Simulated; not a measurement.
Method: DFT PBE, scalar-relativistic, plane waves, PAW. All cells share a 420 eV cutoff and Γ-centred k meshes spaced about 0.3 Å⁻¹ or finer (0.25 for metals, 2π included). No spin polarisation.

All energies are static (0 K, no zero-point motion).

Two relaxed structures of BaHf₂O₄:

A.

```
Ba Hf O
1.0
     2.16226   -6.57244    0.00000
     2.16226    6.57244    0.00000
     0.00000    0.00000    3.97583
Ba Hf O
1 2 4
Direct
  0.00000 0.00000 0.00000
  0.33224 0.66776 0.50000
  0.66776 0.33224 0.50000
  0.16938 0.83062 0.50000
  0.36732 0.63268 0.00000
  0.83062 0.16938 0.50000
  0.63268 0.36732 0.00000
```

B.

```
Ba Hf O
1.0
     3.98381    0.00000    0.00000
     0.00000    3.98381    0.00000
     0.00000    0.00000    8.09258
Ba Hf O
1 2 4
Direct
  0.00000 0.00000 0.00000
  0.50000 0.50000 0.29798
  0.50000 0.50000 0.70202
  0.00000 0.50000 0.23306
  0.50000 0.00000 0.23306
  0.00000 0.50000 0.76694
  0.50000 0.00000 0.76694
```

Question: Which is lower in energy, and by how much?

Answer: A is lower, by 45 meV/atom. A has space group Cmmm (No. 65), 16.1 Å³/atom and no gap on its mesh; B has space group P4/mmm (No. 123), 18.3 Å³/atom and a gap of 0.03 eV. Counting O atoms around Ba and Hf (those within 1.25 times the shortest such distance or 1.15 times the sum of covalent radii, 1.27 where that leaves under three), A has Ba 8, Hf 5 and B has Ba 8, Hf 4. The denser one is the lower, and pressure would at first widen the difference. In A, around Ba lie 4 O at 2.78 Å, 4 O at 2.98 Å and 8 Hf at 3.67 Å; Hf has 5 O at 2.04–2.16 Å, 2 Hf at 3.06 Å and 4 Ba at 3.67 Å; O on its first site has 3 Hf at 2.14–2.16 Å, 6 O at 2.98–3.03 Å and 2 Ba at 2.98 Å; 1 more site not described. In B, Ba has 8 O at 2.74 Å and 8 Hf at 3.71 Å; Hf has 4 O at 2.06 Å, 1 Hf at 3.27 Å and 4 Ba at 3.71 Å; O has 2 Hf at 2.06 Å and 2 Ba at 2.74 Å. Both come from trial cells of a structure search.

Spin–orbit coupling, which can matter for Hf, is left out. Small gaps are read on the mesh alone, and bands can cross between its points. Cells relaxed within their symmetry can be saddle points.

Wall times, where recorded: PBE cell relaxation (2 runs, 7 atoms), 4.9 to 5.4 min each on one thread; PBE phonon run, 7 min on 3 threads. They ran on Intel Xeon Platinum 8259CL (Skylake/Cascade Lake). Launch command of the longest: `dft run input.yaml --threads 3 --pin off --max-ram 7680MiB --backend cpu --events-out ev --progress --plain --runs-dir out`. Each time covers all that its run computed. The hosts were shared with other jobs. The program was a development build.
